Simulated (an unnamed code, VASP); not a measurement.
MoSe2: VASP beside the unnamed code

File INCAR:

```
SYSTEM = MoSe2
PREC     = Accurate       ! precision mode
ENCUT    = 520            ! plane-wave cutoff, eV
EDIFF    = 1E-7           ! SCF threshold, eV
ISMEAR   = 0              ! smearing method
SIGMA    = 0.01           ! smearing width, eV
LREAL    = .False.        ! projectors in reciprocal space
LASPH    = .True.         ! aspherical terms in the spheres
NELM     = 100            ! most SCF steps
ALGO     = Normal         ! electronic algorithm
ISIF     = 2              ! what is computed and relaxed
LWAVE    = .False.        ! write WAVECAR
LCHARG   = .False.        ! write CHGCAR
LDIPOL   = .True.       
IDIPOL   = 3            
DIPOL    = 0.5 0.5 0.316
GGA      = PE             ! functional
NBANDS   = 35             ! bands
```

File KPOINTS:

```
Automatic mesh
0
Gamma
  6 6 1
  0 0 0
```

The input POSCAR:

```
MoSe2
1.0
    3.3043660146      0.0000000000      0.0000000000
   -1.6521830073      2.8616649120      0.0000000000
    0.0000000000      0.0000000000     44.2954452752
Mo Se
2 4
Direct
    0.3333333333      0.6666666667      0.2420215666
    0.6666666667      0.3333333333      0.3900976011
    0.6666666667      0.3333333333      0.2794543320
    0.6666666667      0.3333333333      0.2046262436
    0.3333333333      0.6666666667      0.4274929241
    0.3333333333      0.6666666667      0.3526648357
```

Input for the unnamed code:

```yaml
crystal:
  lattice:
    - [3.3043660146, 0.0, 0.0]
    - [-1.6521830073, 2.861664912, 0.0]
    - [0.0, 0.0, 44.2954452752]
  atoms:
    - { symbol: Mo, position: [0.3333333333, 0.6666666667, 0.2420215666] }
    - { symbol: Se, position: [0.6666666667, 0.3333333333, 0.279454332] }
    - { symbol: Se, position: [0.6666666667, 0.3333333333, 0.2046262436] }
    - { symbol: Mo, position: [0.6666666667, 0.3333333333, 0.3900976011] }
    - { symbol: Se, position: [0.3333333333, 0.6666666667, 0.4274929241] }
    - { symbol: Se, position: [0.3333333333, 0.6666666667, 0.3526648357] }
  periodic: [true, true, false]
kpoints:
  mp_grid: { grid: [6, 6, 1] }
hamiltonian:
  xc: pbe
scf:
  occupations: { method: fixed }
output:
  optics:
    e_range: [0, 13]
    de: 0.05
    sigma: 0.1
    bands: { spectra_wanted_up_to: 13 }
    scissors: 0.439
```

Alike in both runs: task single point; functional PBE; k mesh 6 × 6 × 1; no spin polarisation.

|  | VASP | unnamed code |
| --- | --- | --- |
| version | VASP 6.6.1 | unnamed code |
| potentials or method | VASP PAW PBE potentials, release 64 (Mo_sv, Se) | plane waves, PAW |
| plane-wave cutoff (eV) | 520 | 420 |
| occupations | gaussian, width 0.01 eV | fixed |
| valence electrons in the cell | 52 | 92 |

```csv
,VASP,unnamed code,unnamed code less VASP
gap on the k mesh at the Fermi level (eV),1.25,1.25,+0.003
```

The two sets of potentials don't hold the same shells in valence.

Expect the measured gap to be larger: semilocal functionals such as PBE lack the derivative discontinuity.

Run times:

|  | VASP | unnamed code |
| --- | --- | --- |
| wall time | not given | 34 s |
| run on | 1 core | 4 threads |
| processor | Intel Xeon Platinum 8559C (Emerald Rapids) | Intel Xeon Platinum 8488C (Sapphire Rapids) |
| launch command | `mpirun -np 1 vasp_std > vasp.out` | `dft run input.yaml --threads 4 --pin off --max-ram 5529MiB --backend cpu --events-out ev --progress --plain --runs-dir out` |

Each time is that of a single run on a host shared with other jobs, which can slow it. A time includes anything else that the run computed. The unnamed code was a development build.
